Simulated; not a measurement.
An input:

```yaml
crystal:
  lattice:
    - [2.8513330446, 0.0, 0.0]
    - [0.0, 2.8513330446, 0.0]
    - [0.0, 0.0, 2.8506173854]
  atoms:
    - { symbol: Cr, position: [0.0, 0.0, 0.0], spin: 1.5 }
    - { symbol: Cr, position: [0.5, 0.5, 0.5], spin: -1.5 }
hamiltonian:
  xc: pbesol
  pseudopotentials:
    kind: paw
    paw:
      Cr: "pseudopotentials/Cr.paw"
basis:
  ecutwfc: 420
  fft_grid_basis: typed
kpoints:
  mp_grid: { grid: [13, 13, 13], shift: [0, 0, 0] }
magnetization:
  spin_polarized: true
scf:
  occupations: { method: fermi_dirac, width: 0.05 }
  lower_state_search: "off"
output:
  stress: true
```

Terminal output

```
Warning: the record states the generating functional pbe (its physics header spells it `PBE`), which answers neither for hamiltonian.xc's functional nor for the pbesol family's — results may be inconsistent (PPs are generated against a specific XC)
Engine: dft, aarch64-unknown-linux-gnu
Pseudopotentials: kind: paw
Pseudopotential: Cr, paw, valence charge 14, recommended cutoff 420 eV (normal) 
Functional definition: PBEsol
  exchange = pbesol_x
  correlation = pbesol_c
Crystal: 2 atoms, lattice volume = 23.176 Å³
Basis set: ecut = 420 eV, 461 PW (Γ)
Bands: 20, of which v1, the nominal top of the filled ones, is band 14 counted from 1 (13 counted from 0)
Symmetry: 16 space group operations
Space group: P4/mmm (ITA 123), of the structure as read, at distance tolerance 2.9e-5 Å
Magnetic group: BNS 123.350 (UNI 1010), of the structure as read, at distance tolerance 2.9e-5 Å
k-points: 196 of 2197
Non-local potential: Cr, projectors of the file, l = 0: 3, l = 1: 2, l = 2: 3, l = 3: 1
PAW form: soft (Blöchl's): semilocal exchange-correlation on the pseudo side does not see the compensation charge
PAW frozen core: Cr, regenerated for the run's functional, and the local potential with it (the file was generated under x = pbe(κ = 0.804, μ = 0.2195149727645171), c = pbe(β = 0.06672455060314922))
PAW one-centre angular grid: Cr, 590 points (default); XC on 64 Gauss nodes
Initial density: superposition of atomic densities (chi_scale 0.1, normalization cell)
Starting moments: Σ|m| = 3 μB on 2 of 2 sites
Starting magnetic order: antiferromagnet; a translation exchanges its spin sublattices: spin-degenerate at every k-point
Initial wavefunctions: pseudopotential atomic-orbital guess
Functional: x = pbesol(κ = 0.804, μ = 0.12345679012345678), c = pbesol(β = 0.046)
SCF iter   1: F=—  HF=-6701.787192 eV  |F-HF|=—  |Δ(HF+E_count)|=         —  Δρ=1.46e-1 (↑1.46e-1 ↓1.46e-1)  dr2=1.20e1  dr2_m=1.10e0  M=0.000 μB ∫|m|=1.713 μB  β_m=0.30  ethr=3.10e-3  ⟨swp⟩=3.6  Hψ=13715  notcnv=0
SCF iter   2: F=—  HF=-6699.327650 eV  |F-HF|=—  |Δ(HF+E_count)|=    2.46e0  Δρ=7.98e-2 (↑7.98e-2 ↓7.98e-2)  dr2=3.64e0  dr2_m=3.80e-1  M=0.000 μB ∫|m|=1.848 μB  β_m=0.30  ethr=3.10e-3  ⟨swp⟩=2.0  Hψ=8871  notcnv=0  defer=151
SCF iter   3: F=—  HF=-6698.409195 eV  |F-HF|=—  |Δ(HF+E_count)|=   9.18e-1  Δρ=2.33e-2 (↑2.33e-2 ↓2.33e-2)  dr2=8.94e-2  dr2_m=4.14e-2  M=0.000 μB ∫|m|=2.130 μB  β_m=0.30  ethr=3.10e-3  ⟨swp⟩=2.6  Hψ=8034  notcnv=0  defer=151
SCF iter   4: F=—  HF=-6698.376692 eV  |F-HF|=—  |Δ(HF+E_count)|=   3.25e-2  Δρ=2.02e-2 (↑2.02e-2 ↓2.02e-2)  dr2=9.84e-2  dr2_m=5.80e-2  M=0.000 μB ∫|m|=2.012 μB  β_m=0.30  ethr=3.19e-4  ⟨swp⟩=2.9  Hψ=9494  notcnv=0  defer=22
SCF iter   5: F=—  HF=-6698.353797 eV  |F-HF|=—  |Δ(HF+E_count)|=   2.29e-2  Δρ=9.87e-3 (↑9.87e-3 ↓9.87e-3)  dr2=1.76e-3  dr2_m=2.01e-2  M=0.000 μB ∫|m|=2.046 μB  β_m=1.00  ethr=3.19e-4  ⟨swp⟩=3.1  Hψ=7812  notcnv=0  defer=22
SCF iter   6: F=—  HF=-6698.366730 eV  |F-HF|=—  |Δ(HF+E_count)|=   1.29e-2  Δρ=1.36e-3 (↑1.36e-3 ↓1.36e-3)  dr2=4.02e-4  dr2_m=2.38e-4  M=0.000 μB ∫|m|=2.036 μB  β_m=0.30  ethr=6.30e-6  ⟨swp⟩=2.0  Hψ=8332  notcnv=0  defer=22
SCF iter   7: F=—  HF=-6698.369239 eV  |F-HF|=—  |Δ(HF+E_count)|=   2.51e-3  Δρ=1.66e-3 (↑1.66e-3 ↓1.66e-3)  dr2=8.09e-5  dr2_m=5.55e-4  M=0.000 μB ∫|m|=2.018 μB  β_m=0.30  ethr=1.44e-6  ⟨swp⟩=2.0  Hψ=7771  notcnv=0  defer=22
Mixer restart at iter 7: flushing history
spin-set hold released at iteration 7 (site moments contracting): the magnetisation degrees of freedom join the quasi-Newton model from the next iteration; the mixer history was flushed
SCF iter   8: F=—  HF=-6698.369058 eV  |F-HF|=—  |Δ(HF+E_count)|=   1.82e-4  Δρ=2.06e-3 (↑2.06e-3 ↓2.06e-3)  dr2=5.92e-6  dr2_m=9.00e-4  M=0.000 μB ∫|m|=2.000 μB  β_m=0.47  ethr=2.89e-7  ⟨swp⟩=2.2  Hψ=6123  notcnv=0  defer=22
SCF iter   9: F=—  HF=-6698.369903 eV  |F-HF|=—  |Δ(HF+E_count)|=   8.45e-4  Δρ=2.35e-3 (↑2.35e-3 ↓2.35e-3)  dr2=1.77e-4  dr2_m=1.12e-3  M=0.000 μB ∫|m|=1.932 μB  β_m=0.82  ethr=2.12e-8  ⟨swp⟩=3.0  Hψ=8214  notcnv=0  defer=22
SCF iter  10: F=—  HF=-6698.371386 eV  |F-HF|=—  |Δ(HF+E_count)|=   1.48e-3  Δρ=2.96e-3 (↑2.96e-3 ↓2.96e-3)  dr2=1.93e-3  dr2_m=1.25e-3  M=0.000 μB ∫|m|=1.848 μB  β_m=0.32  ethr=2.12e-8  ⟨swp⟩=3.0  Hψ=8977  notcnv=0  defer=18
SCF iter  11: F=—  HF=-6698.371313 eV  |F-HF|=—  |Δ(HF+E_count)|=   7.29e-5  Δρ=1.28e-3 (↑1.28e-3 ↓1.28e-3)  dr2=2.31e-5  dr2_m=3.40e-4  M=0.000 μB ∫|m|=1.803 μB  β_m=0.76  ethr=2.12e-8  ⟨swp⟩=3.0  Hψ=9063  notcnv=0  defer=14
SCF iter  12: F=—  HF=-6698.371976 eV  |F-HF|=—  |Δ(HF+E_count)|=   6.63e-4  Δρ=4.16e-4 (↑4.16e-4 ↓4.16e-4)  dr2=3.08e-6  dr2_m=3.59e-5  M=0.000 μB ∫|m|=1.678 μB  β_m=0.93  ethr=2.12e-8  ⟨swp⟩=3.0  Hψ=7913  notcnv=0  defer=12
SCF iter  13: F=—  HF=-6698.372101 eV  |F-HF|=—  |Δ(HF+E_count)|=   1.25e-4  Δρ=8.66e-5 (↑8.66e-5 ↓8.66e-5)  dr2=2.10e-7  dr2_m=1.52e-6  M=0.000 μB ∫|m|=1.610 μB  β_m=0.97  ethr=1.10e-8  ⟨swp⟩=3.0  Hψ=7912  notcnv=0  defer=8
iter 14 did not close the SCF: its close was put off for a magnetic moment that had not settled (scf_convergence_deferred on its scf_iter line)
SCF iter  14: F=-6698.372106 eV  HF=-6698.372106 eV  |F-HF|=4.67e-9  |Δ(HF+E_count)|=   5.16e-6  Δρ=8.64e-6 (↑8.64e-6 ↓8.64e-6)  dr2=1.28e-8  dr2_m=1.09e-8  M=0.000 μB ∫|m|=1.593 μB  β_m=0.98  ethr=3.57e-10  ⟨swp⟩=5.9  Hψ=16878  notcnv=0
SCF iter  15: F=-6698.372106 eV  HF=-6698.372106 eV  |F-HF|=4.77e-10  |Δ(HF+E_count)|=   6.40e-9  Δρ=3.10e-6 (↑3.10e-6 ↓3.10e-6)  dr2=2.06e-10  dr2_m=1.96e-9  M=0.000 μB ∫|m|=1.592 μB  ethr=4.58e-11  ⟨swp⟩=1.9  Hψ=11818  notcnv=0
SCF 1 converged in 15 iterations: F = -6698.372106 eV  dr2 = 2.06e-10
SCF converged after 15 iterations
Magnetization: 0.0000 μB (14.0000 up, 14.0000 down)
Absolute magnetization: 1.5917 μB (∫|ρ↑−ρ↓|, with the PAW one-centre terms)
Spin contamination: 0.2721 ħ² per cell (⟨S²⟩ above its minimum at these occupations)
Per-site moments (μB) at R_I (Å): [(0.7436509492333421, 1.0185121136617044), (-0.7436509492333421, 1.0185121136617044)]
Free energy (F): -6698.372106 eV
Harris-Foulkes:  -6698.372106 eV  (|F-HF|=4.77e-10)
Internal energy: -6698.364767 eV  (E = F + TS)
E sigma→0 (E₀):  -6698.368437 eV
Entropy (-TS):   -0.007339 eV (-3.670 meV/atom)
Fermi energy:    19.185773 eV
--- Per-component energies (eV) ---
  E_band       = -291.634806
  E_kinetic    = 686.785295
  E_local      = -2356.667728  (includes V_loc(G=0)·N_el)
  E_nonlocal   = 160.053614
  E_hartree    = 1026.123254
  E_xc         = -278.475345
  E_vxc        = -356.825446  (∫ρ·V_xc dr)
  E_paw        = -2333.986305  (= ΣΔE_a)
  E_vpaw       = -477.226733  (= ΣTr[D̂ρ^β])
  E_aug_tail   = 0.000605  (compensation charges beyond the density's cutoff)
  E_ewald      = -3602.518156
  E_core_change = 0.319999  (= ΣΔE_core)
  E_smearing   = -0.007339  (= −TS)
  E_closure    = 0.000000  (closes the sum)
  Σ components = -6698.372106   (vs F -6698.372106, Δ=0.00e0)
--- Stress (GPa, compression-positive) ---
       -7.424512      -0.000000       0.000000
       -0.000000      -7.424512      -0.000000
        0.000000      -0.000000      -7.329434
  P = ⅓ Tr σ = -7.3928 GPa (-73.928 kbar)
```

Timing: the PBEsol equation of state behind this (2 atoms in its input) took 5 s of wall time on 2 threads (processor not recorded). The program was a development build.
